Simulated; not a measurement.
# Structure relaxation of Ta6S

These are results of DFT PBE, scalar-relativistic, plane waves, PAW, not measurements. Cutoff 420 eV, Γ-centred k mesh, Gaussian smearing, no spin polarisation in the final step.

Ta6S was placed on the sites of a reported CaB6 cell (Pm-3m, No. 221), with S in place of Ca, Ta in place of B, at a guessed volume.

```
CELL_PARAMETERS angstrom
4.96979 0.00000 0.00000
0.00000 4.96979 0.00000
0.00000 0.00000 4.96979
ATOMIC_POSITIONS crystal
Ta 0.50000 0.50000 0.20000
Ta 0.50000 0.50000 0.80000
Ta 0.20000 0.50000 0.50000
Ta 0.80000 0.50000 0.50000
Ta 0.50000 0.20000 0.50000
Ta 0.50000 0.80000 0.50000
S 0.00000 0.00000 0.00000
```

Cell and atoms relax at zero pressure; the relaxation can't lower the symmetry of the start. After a coarse first stage the cell is made exact in the group found at 0.06 Å.

Formation energies are uncorrected and refer to the elements' standard structures at the same level.

(1) What does it relax into?

(2) What are its volume, energy, density and gap?

## Answers

(1) It keeps Pm-3m (No. 221). Conventional cell: a = 6.572 Å. Ta is coordinated by 5 Ta at 2.69–2.76 Å; around S lie 24 Ta at 4.85 Å.

```
Ta S
1.0
     6.57187    0.00000    0.00000
     0.00000    6.57187    0.00000
     0.00000    0.00000    6.57187
Ta S
6 1
Cartesian
  3.2859 3.2859 1.3811
  3.2859 3.2859 5.1907
  1.3811 3.2859 3.2859
  5.1907 3.2859 3.2859
  3.2859 1.3811 3.2859
  3.2859 5.1907 3.2859
  0.0000 0.0000 0.0000
```

(2) The volume per atom is 40.55 Å³ and the density is 6.54 g/cm³. The energy over the elements is 2.81 eV/atom and the gap on the 6×6×6 mesh is 0 eV (a metal).

The final run used a 6×6×6 mesh on its 7-atom cell and 0.10 eV smearing. For metals, differences of a few meV/atom aren't resolved. Spin–orbit coupling is left out. Symmetry constrained the relaxation, so the result can be a saddle point. The steps took roughly 6 core-minutes in all.